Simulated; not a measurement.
# YRu2Rh4 under compression: one row to predict

The structure comes from a generated guess, relaxed at this level; another structure or a mixture of phases may lie lower.

These are results of an electronic-structure code, DFT PBE, scalar-relativistic, plane waves, PAW, not measurements. Cutoff 420 eV, Γ-centred 8×8×8 mesh (7-atom cell), Gaussian smearing of 0.10 eV, no spin polarisation.

```cif
data_structure
_symmetry_space_group_name_H-M 'I4/mmm'
_symmetry_Int_Tables_number 139
_cell_length_a 6.6246
_cell_length_b 6.6246
_cell_length_c 5.0947
_cell_angle_alpha 90.000
_cell_angle_beta 90.000
_cell_angle_gamma 90.000
_cell_volume 223.58
loop_
_atom_site_label
_atom_site_type_symbol
_atom_site_symmetry_multiplicity
_atom_site_Wyckoff_symbol
_atom_site_fract_x
_atom_site_fract_y
_atom_site_fract_z
_atom_site_occupancy
Y1 Y 2 a 0.00000 0.00000 0.00000 1
Ru1 Ru 4 d 0.00000 0.50000 0.25000 1
Rh1 Rh 8 h 0.80107 0.80107 0.50000 1
```

The cell was set to several volumes, with shape and atoms relaxed at each where symmetry leaves them free. Pressure is positive in compression, and energies count from the lowest row. No row has a gap on its mesh.

```tsv
row	V (Å³/atom)	P (GPa)	ΔE (meV/atom)
1	14.054	35.65	187.7
2	14.533	?	?
3	15.012	14.74	41.1
4	15.491	6.72	9.5
5	15.970	-0.01	0.0
6	16.449	-5.66	8.9
7	16.928	-10.39	33.3
8	17.567	-15.52	85.7
```

Question: Find B = −V·ΔP/ΔV from rows 4 and 6 and from rows 1 and 3, and from the two its slope B′ and its value B0 at zero pressure.

Answer: Rows 4 and 6 give −(15.491 + 16.449)/2 × (-5.66 − (6.72))/(16.449 − 15.491) = 206.4 GPa at a mean pressure of 0.53 GPa. Rows 1 and 3 give −(14.054 + 15.012)/2 × (14.74 − (35.65))/(15.012 − 14.054) = 317.2 GPa at a mean pressure of 25.20 GPa. So B′ = (317.2 − 206.4)/(25.20 − (0.53)) = 4.49 and B0 = 206.4 − 4.49 × (0.53) = 204.0 GPa. A third-order Birch–Murnaghan fit to all the energies gives B0 = 205.4 GPa and B′ = 4.8.

Question: Estimate the pressure and energy of row 2.

Answer: From row 5, V0 = 15.970 × (1 + (-0.01)/204.0) = 15.969 Å³/atom. Murnaghan's form P = (B0/B′)·[(V0/V)^B′ − 1] gives (204.0/4.49) × [(15.969/14.533)^4.49 − 1] = 23.93 GPa; the computed pressure is 24.29 GPa, so the estimate is off by -0.36 GPa. The work of compression from row 3, with the mean of the two pressures, gives ΔE = 41.1 + (23.93 + 14.74)/2 × (15.012 − 14.533)/160.2 × 1000 = 98.9 meV/atom (1 eV/Å³ = 160.2 GPa); the computed value is 98.8 meV/atom.

All volumes keep the k mesh of the relaxed cell. A later test with randomly moved atoms came back to the same energy, though modes that don't fit the test's cell weren't probed.

Wall-clock times with 7 atoms in the input, where recorded: PBE fixed-volume relaxation (7 runs), 33 to 42 s each; PBE cell relaxation (2 runs), 15 to 66 s each. They ran on one thread of Intel Xeon 6975P-C (Granite Rapids). Launch command: `dft run input.yaml --threads 1 --pin off --max-ram 2560MiB --backend cpu --events-out ev --progress --plain --runs-dir out`. This isn't a like-for-like benchmark. The hosts were shared, and the program was a development build.
